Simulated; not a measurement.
The calculation used DFT PBE, scalar-relativistic, plane waves, PAW. Settings: cutoff 420 eV, Γ-centred meshes spaced at most about 0.3 Å⁻¹, and about 0.25 Å⁻¹ or finer for metals (2π included), Gaussian smearing. Spin is collinear in cells that carry moments; the others ran without spin or lost their moments.

These are static total energies at zero pressure.

Two forms of MgVSe3 were relaxed alike.

A. (parallel moments up to 1.3 μB, small opposite ones on other atoms)

```xyz
10
Lattice="1.7600 -6.1241 0.0000 1.7600 6.1241 0.0000 0.0000 0.0000 9.4347" Properties=species:S:1:pos:R:3 pbc="T T T"
Mg    1.7600    3.0436    2.3587
Mg    1.7600   -3.0436    7.0760
V     0.0000    0.0000    4.7174
V     0.0000    0.0000    0.0000
Se    1.7600    5.0987    7.0760
Se    1.7600   -5.0987    2.3587
Se    1.7600   -1.6693    0.6158
Se    1.7600   -1.6693    4.1016
Se    1.7600    1.6693    5.3332
Se    1.7600    1.6693    8.8189
```

B. (no moments)

```xyz
10
Lattice="3.2220 1.8602 5.9895 -3.2220 1.8602 5.9895 0.0000 -3.7205 5.9895" Properties=species:S:1:pos:R:3 pbc="T T T"
Mg    0.0000    0.0000    6.2170
Mg    0.0000    0.0000   11.7516
V     0.0000    0.0000    3.0871
V     0.0000    0.0000   14.8815
Se    1.1486    1.9829    7.5783
Se    1.1429   -1.9862    7.5783
Se   -2.2915    0.0033    7.5783
Se   -1.1486   -1.9829   10.3903
Se   -1.1429    1.9862   10.3903
Se    2.2915   -0.0033   10.3903
```

Question: Which is lower in energy, and by how much?

Answer: B is lower, by 18 meV/atom. A has space group Cmcm (No. 63), 20.3 Å³/atom and no gap on its mesh; B has Mg and V ordered on corundum sites, space group R-3 (No. 148), 21.5 Å³/atom and no gap. Counting Se atoms around Mg and V (those within 1.25 times the shortest such distance or 1.15 times the sum of covalent radii, 1.27 where that leaves under three; a plus sign parts nearer from farther groups), A has Mg 6+2, V 6 and B has Mg 6, V 6. Their magnetic states differ too. The lower one is the more open, so pressure narrows the difference. In A, Mg is surrounded by 2 Se at 2.68 Å, 4 Se at 2.85 Å and 2 Se at 3.28 Å; V is surrounded by 6 Se at 2.50–2.57 Å; Se on a site of symmetry m2m has 2 V at 2.57 Å and 2 Mg at 2.68 Å; 1 more site not described. In B, Mg is surrounded by 6 Se at 2.67–2.76 Å and 1 V at 3.13 Å; around V lie 6 Se at 2.46–2.56 Å and 1 Mg at 3.13 Å; Se has 2 V at 2.46–2.56 Å and 2 Mg at 2.67–2.76 Å. Both come from invented guesses. The lowest form computed is the arrangement of B with parallel moments up to 1.2 μB (R-3), 42 meV/atom below it.

For metals, differences of a few meV/atom aren't resolved. No Hubbard U is applied to the 3d shell of V. Another magnetic order may lie lower. Cells relaxed within their symmetry can be saddle points. Some structure types and database cells were kept out of the candidates from the start, so a known form may be missing.
